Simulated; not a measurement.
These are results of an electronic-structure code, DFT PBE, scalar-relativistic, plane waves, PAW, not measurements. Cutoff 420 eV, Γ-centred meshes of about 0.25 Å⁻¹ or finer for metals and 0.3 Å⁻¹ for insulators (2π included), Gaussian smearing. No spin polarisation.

These are static total energies at zero pressure.

Two forms of Cu6Ru were relaxed alike.

A.

Space group Fm-3m (No. 225). a = 7.253 Å, b = 7.253 Å, c = 7.253 Å, α = 90.00°, β = 90.00°, γ = 90.00°
```tsv
atom	site	symmetry	x	y	z
Cu	24d	m.mm	0.0000	0.7500	0.7500
Ru	4a	m-3m	0.0000	0.0000	0.0000
```

B.

Space group P4/nmm:1 (No. 129). a = 2.649 Å, b = 2.649 Å, c = 24.602 Å, α = 90.00°, β = 90.00°, γ = 90.00°
```
atom  site  symmetry       x       y       z
  Cu    2c       4mm  0.5000  0.0000  0.3248
  Cu    2c       4mm  0.0000  0.5000  0.3949
  Cu    2c       4mm  0.0000  0.5000  0.5351
  Cu    2c       4mm  0.5000  0.0000  0.8854
  Cu    2c       4mm  0.0000  0.5000  0.8153
  Cu    2c       4mm  0.5000  0.0000  0.7453
  Ru    2c       4mm  0.0000  0.5000  0.9637
```

Task: Which would you expect to be lower, and how large is the difference?

Result: B is lower, by 250 meV/atom. A has space group Fm-3m (No. 225), 13.6 Å³/atom and no gap on its mesh; B has Cu and Ru ordered on fcc sites, space group P4/nmm (No. 129), 12.3 Å³/atom and no gap. Counting all near atoms (those within 1.25 times the shortest distance at each site), A has Cu 10, Ru 12 and B has Cu 12, Ru 12. The denser one is the lower, and pressure would at first widen the difference. Even the lower one lies +0.05 eV/atom against the reference forms of the elements (uncorrected), so neither is stable at this level. In A, Cu has 2 Ru at 2.56 Å and 8 Cu at 2.56 Å; around Ru lie 12 Cu at 2.56 Å. In B, around Cu on its first site lie 12 Cu at 2.55–2.65 Å; Cu on its second site has 12 Cu at 2.55–2.65 Å; around Ru lie 8 Ru at 2.59–2.65 Å and 4 Cu at 2.69 Å; 4 more sites not described. Both come from trial cells of a structure search.

Trial moments fell under 0.15 μB along the way in Fm-3m and P4/nmm; another start might hold them. Cells relaxed within their symmetry can be saddle points.

B wins by 250 meV/atom largely because A is an fcc arrangement with an ordered set of empty sites. The missing neighbours leave Cu with 10 near atoms instead of 12, which also explains the larger volume per atom. B fills every site and gathers Ru into double layers separated by thick Cu slabs, so each Ru keeps 8 Ru neighbours, whereas in A it has only Cu around it. This probably lowers the energy further, since the partly filled Ru d shell bonds strongly to other Ru, while the nearly full d shell of Cu adds little.

B is thus closer to a layered phase separation than to a true compound, and its remaining cost of +0.05 eV/atom suggests interface energy, strain from the shared square net and Ru held in fcc rather than hcp stacking. That fits the well-known immiscibility of Cu and Ru. Because vacancies and Ru dispersal change together between the two cells, the gap is no measure of the Ru clustering energy alone.

Wall times with 7 to 14 atoms in the input, where recorded: PBE single point (2 runs), 12 to 46 s each; PBE cell relaxation (2 runs), 27 s to 8 min each. They ran on one thread of Intel Xeon 6975P-C (Granite Rapids). Launch command: `dft run input.yaml --threads 1 --pin off --max-ram 2560MiB --backend cpu --events-out ev --progress --plain --runs-dir out`. Each time covers all that its run computed. The hosts were shared, so the times are rough. The program was a development build.
